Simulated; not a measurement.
## A decomposition energy, worked out: AlGa2N3

The calculation used an electronic-structure code, DFT PBE, scalar-relativistic, plane waves, PAW. All cells share a 420 eV cutoff and Γ-centred k meshes spaced at most about 0.3 Å⁻¹ (2π included). No spin polarisation.

Formation energies are uncorrected and refer to the elements' standard structures at the same level (N₂ as a molecule).

These are static total energies at zero pressure.

A trial structure of AlGa2N3 (reached from: Al and Ga ordered on zinc blende sites; relaxed: space group P3m1 (No. 156), a = 3.182 Å, c = 7.795 Å) has a formation energy of -0.735 eV/atom. At its composition the lowest mixture among the elements and 8 reference phases computed alike (others may be missing) consists of these:

```tsv
phase	source	ΔE_f (eV/atom)
AlN (P6_3mc)	COD	-1.368
GaN (P6_3mc)	Materials Project	-0.443
```

Question: Write the balanced decomposition and find its energy per atom, per formula unit and per mole of formula units.

Answer: Balancing Al, Ga and N gives AlGa2N3 → AlN + 2 GaN. The left side holds 6 atoms, and the products take 2/6 (AlN) and 4/6 (GaN) of them. The mixture therefore lies at 2/6 × (-1.368) + 4/6 × (-0.443) = -0.751 eV/atom. The reaction energy is -0.751 − (-0.735) = -0.016 eV/atom. Times 6 atoms that is -0.096 eV per AlGa2N3, and times 96.485 it is -9 kJ per mole of AlGa2N3. Decomposition is downhill, so the trial structure is unstable against this mixture. A margin this small is within the errors of the functional.
